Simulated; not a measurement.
An input:

```yaml
crystal:
  lattice:
    - [-1.6488376938, 1.6488376938, 1.6488376938]
    - [1.6488376938, -1.6488376938, 1.6488376938]
    - [1.6488376938, 1.6488376938, -1.6488376938]
  atoms:
    - { symbol: Al, position: [0.0, 0.0, 0.0] }
hamiltonian:
  xc: pbesol
  pseudopotentials:
    kind: paw
    paw:
      Al: "pseudopotentials/Al.paw"
basis:
  ecutwfc: 420
  fft_grid_basis: typed
kpoints:
  mp_grid: { grid: [15, 15, 15], shift: [0, 0, 0] }
magnetization:
  spin_polarized: false
scf:
  occupations: { method: fermi_dirac, width: 0.1 }
  lower_state_search: "off"
output:
  stress: true
```

Output

```
Warning: the record states the generating functional pbe (its physics header spells it `PBE`), which answers neither for hamiltonian.xc's functional nor for the pbesol family's — results may be inconsistent (PPs are generated against a specific XC)
Engine: dft, aarch64-unknown-linux-gnu
Pseudopotentials: kind: paw
Pseudopotential: Al, paw, valence charge 3, recommended cutoff 420 eV (normal) 
Functional definition: PBEsol
  exchange = pbesol_x
  correlation = pbesol_c
Crystal: 1 atoms, lattice volume = 17.931 Å³
Basis set: ecut = 420 eV, 369 PW (Γ)
Bands: 6, of which v1, the nominal top of the filled ones, is band 2 counted from 1 (1 counted from 0)
Symmetry: 48 space group operations
Space group: Im-3m (ITA 229), of the structure as read, at distance tolerance 2.6e-5 Å
k-points: 120 of 3375
Non-local potential: Al, projectors of the file, l = 0: 2, l = 1: 2, l = 2: 1
PAW form: soft (Blöchl's): semilocal exchange-correlation on the pseudo side does not see the compensation charge
PAW frozen core: Al, regenerated for the run's functional, and the local potential with it (the file was generated under x = pbe(κ = 0.804, μ = 0.2195149727645171), c = pbe(β = 0.06672455060314922))
PAW one-centre angular grid: Al, 110 points (default); XC on 64 Gauss nodes
Initial density: superposition of atomic densities (neutral atoms: chi_scale 0, normalization atom), corrected by the library's trained network
Initial wavefunctions: pseudopotential atomic-orbital guess
Functional: x = pbesol(κ = 0.804, μ = 0.12345679012345678), c = pbesol(β = 0.046)
SCF iter   1: F=—  HF=-524.436261 eV  |F-HF|=—  |Δ(HF+E_count)|=         —  Δρ=6.28e-4  dr2=6.26e-5  ethr=1.77e-3  ⟨swp⟩=4.7  Hψ=6385  notcnv=0
SCF iter   2: F=—  HF=-524.436238 eV  |F-HF|=—  |Δ(HF+E_count)|=   2.36e-5  Δρ=2.95e-4  dr2=1.28e-5  ethr=2.09e-6  ⟨swp⟩=1.6  Hψ=1760  notcnv=0
iter 3 did not close the SCF: its close was put off for the readings that it lacked (scf_convergence_deferred on its scf_iter line)
SCF iter   3: F=-524.436232 eV  HF=-524.436232 eV  |F-HF|=4.23e-9  |Δ(HF+E_count)|=   5.29e-6  Δρ=1.94e-5  dr2=5.34e-8  ethr=4.27e-7  ⟨swp⟩=2.0  Hψ=883  notcnv=0
iter 4 did not close the SCF: its close was put off for the readings that it lacked (scf_convergence_deferred on its scf_iter line)
SCF iter   4: F=-524.436232 eV  HF=-524.436232 eV  |F-HF|=4.73e-10  |Δ(HF+E_count)|=   1.68e-9  Δρ=2.66e-6  dr2=1.09e-9  ethr=1.78e-9  ⟨swp⟩=1.7  Hψ=803  notcnv=0
iter 5 did not close the SCF: its close was put off for the readings that it lacked (scf_convergence_deferred on its scf_iter line)
SCF iter   5: F=-524.436232 eV  HF=-524.436232 eV  |F-HF|=1.80e-11  |Δ(HF+E_count)|=  3.96e-10  Δρ=4.34e-7  dr2=3.25e-11  ethr=3.64e-11  ⟨swp⟩=2.0  Hψ=885  notcnv=0
SCF iter   6: F=-524.436232 eV  HF=-524.436232 eV  |F-HF|=1.14e-13  |Δ(HF+E_count)|=  1.50e-11  Δρ=2.79e-8  dr2=1.30e-13  ethr=1.08e-12  ⟨swp⟩=1.0  Hψ=1929  notcnv=0
SCF 1 converged in 6 iterations: F = -524.436232 eV  dr2 = 1.30e-13
SCF converged after 6 iterations
Free energy (F): -524.436232 eV
Harris-Foulkes:  -524.436232 eV  (|F-HF|=1.14e-13)
Internal energy: -524.421239 eV  (E = F + TS)
E sigma→0 (E₀):  -524.428736 eV
Entropy (-TS):   -0.014993 eV (-14.993 meV/atom)
Fermi energy:    7.022537 eV
--- Per-component energies (eV) ---
  E_band       = 8.618273
  E_kinetic    = 21.561066
  E_local      = 8.449591  (includes V_loc(G=0)·N_el)
  E_nonlocal   = 10.436858
  E_hartree    = 0.058885
  E_xc         = -38.852011
  E_vxc        = -28.435133  (∫ρ·V_xc dr)
  E_paw        = -454.584839  (= ΣΔE_a)
  E_vpaw       = -3.511876  (= ΣTr[D̂ρ^β])
  E_aug_tail   = -0.000002  (compensation charges beyond the density's cutoff)
  E_ewald      = -71.509926
  E_core_change = 0.019139  (= ΣΔE_core)
  E_smearing   = -0.014993  (= −TS)
  E_closure    = 0.000000  (closes the sum)
  Σ components = -524.436232   (vs F -524.436232, Δ=0.00e0)
--- Stress (GPa, compression-positive) ---
       -4.821273      -0.000000       0.000000
        0.000000      -4.821273       0.000000
       -0.000000      -0.000000      -4.821273
  P = ⅓ Tr σ = -4.8213 GPa (-48.213 kbar)
```

Run time: the PBEsol equation of state behind this took 0.6 s of wall time on 2 threads of Arm Neoverse V1. The host was shared, so the time is rough. The program was a development build.
